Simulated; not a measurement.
An added N started as a split pair with a N atom in β-Si3N4, 169 atoms, charge 0 (first site at 0.665, 0.515, 0.417 in fractions of the cell)

All numbers come from an electronic-structure code (PAW, plane waves, no spin–orbit coupling) at the single k point (¼, ¼, ¼) without its symmetry partners. The atoms were relaxed with PBEsol in a fixed cell; other functionals are single points on those atoms unless said otherwise. The valence top and gap of the host come from its small cell on a dense mesh, with the band extrema sought between the mesh points, lined up by the mean potential, PBEsol gap 4.19 eV, HSE06 gap 5.76 eV.

Cell: a = 15.249 Å, b = 15.249 Å, c = 8.731 Å, α = 90.00°, β = 90.00°, γ = 120.00°.

Nearest atoms after relaxation, from the placed atom (for vacancies from the middle of the vacant sites): N at 1.52 Å, Si at 1.78 Å, Si at 1.78 Å, Si at 1.90 Å, N at 2.77 Å, N at 2.77 Å, N at 2.82 Å, N at 2.84 Å.

Chemical potentials μ are those of reference phases of the elements at zero temperature by the same functional (the usual solids, diamond for C, grey Sn, and the molecules H2, N2, O2, F2, Cl2, Br2 and S8).

```csv
functional,E(defect) − E(host) − Σ nμ + q·E_VBM (eV),monopole (eV),alignment (eV),formation energy at E_F = VBM (eV),moment (μB),"wall time, shared host"
PBEsol,5.05,0.00,0.00,5.05,1.0,26 s on NVIDIA GB200 (relaxation)
```

Q: Estimate the formation energy and moment that HSE06 gives on these atoms.

A: 5.44 eV at E_F = VBM, moment 1.0 μB.

HSE06 one-electron levels near the gap (the ten most localised at most), from the host's valence top:

```
level (eV)  spin  filling  atoms sharing it  element of the atom with most weight
     -0.27    up     1.00              49.1                                     N
     -0.27  down     1.00              79.8                                spread
     -0.21  down     1.00              64.5                                spread
     -0.21    up     1.00              72.1                                spread
     -0.06    up     1.00              12.3                                     N
      0.20  down     1.00               5.5                                     N
      3.32  down     0.00               2.1                                     N
      6.03    up     0.00              77.2                                spread
      6.04  down     0.00              78.6                                spread
```

All elements are taken at their own reference at once; growth conditions shift these energies, within the limits that competing phases set.

One k point and a cell of this size can leave errors of several tenths of an eV in such numbers.
